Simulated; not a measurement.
An ordered 4-atom cell of ZnCdS₂ on the zincblende lattice (P-4m2), relaxed with r2SCAN. It is tetragonal, P-4m2 (No. 115); conventional cell a = 3.957 Å, c = 5.700 Å, 22.32 Å³ an atom. Around Zn lie 4 S at 2.35 Å; around S lie 2 Zn at 2.35 Å and 2 Cd at 2.53 Å; around Cd lie 4 S at 2.53 Å.

The axes x, y and z are those of this cell:
```xyz
4
Lattice="3.9573 0.0000 0.0000 0.0000 3.9573 0.0000 0.0000 0.0000 5.7001" Properties=species:S:1:pos:R:3 pbc="T T T"
Zn    0.0000    0.0000    0.0000
S     0.0000    1.9787    1.2770
Cd    1.9787    1.9787    2.8501
S     1.9787    0.0000    4.4231
```

Unstrained: The PBE gap is direct at Γ: 1.443 eV. r2SCAN gives a direct gap of 1.928 eV at Γ. HSE06 gives a direct gap of 2.550 eV at Γ. Meshes: PBE 6×6×4, r2SCAN 6×6×4, HSE06 4×4×4. Strains are changes of length per length. After each strain the atoms were relaxed again with r2SCAN within the symmetry that the strain leaves, so tilts or polar shifts that break it weren't tested; points keep the names that they have in the unstrained zone. Spin-unpolarised throughout. Whether this structure exists isn't addressed.

(1) Estimate what biaxial -5.78 % in x and y, z held does to the gap.

(2) Apply isotropic +2.39 % on every length. How far does the gap move, against the unstrained cell?

Results:

(1) PBE: the gap goes from 1.443 to 1.701 eV (+0.258 eV); with r2SCAN the top three valence levels at Γ, grouped 2+1 from the top over 166 meV, become 2+1 over 420 meV. r2SCAN: the gap goes from 1.928 to 2.205 eV (+0.277 eV). HSE06: the gap goes from 2.550 to 2.841 eV (+0.291 eV). The r2SCAN energy rises by 76.3 meV an atom.

(2) PBE: the gap goes from 1.443 to 1.232 eV (-0.211 eV); with r2SCAN the top three valence levels at Γ, grouped 2+1 from the top over 166 meV, become 2+1 over 146 meV. r2SCAN: the gap goes from 1.928 to 1.705 eV (-0.223 eV). HSE06: the gap goes from 2.550 to 2.311 eV (-0.239 eV). The r2SCAN energy rises by 22.8 meV an atom.

Spin-orbit coupling is left out.

The meshes of the hybrids are coarse, so their gaps aren't converged to the digits shown.

The splittings at Γ are without spin-orbit coupling, which regroups them where it is of like size or larger.

Wall time of the runs with 4 atoms in the input: PBE single point (2 runs), 2.7 to 3.2 s each on 4 threads; r2SCAN single point (3 runs), 6.7 to 8.8 s each on 2 to 4 threads; PBE band structure, 7.5 s on 2 threads; PBE relaxation, 24 s on 2 threads; r2SCAN relaxation, 32 s on 2 threads; HSE06 single point (3 runs), 53 to 67 s each on 2 to 4 threads. The processor wasn't recorded. Launch command of the longest: `dft run input.yaml --threads 2 --pin off --max-ram 2211MiB --backend cpu --events-out ev --progress --plain --runs-dir out`. Each time covers all that its run computed. The program was a development build.
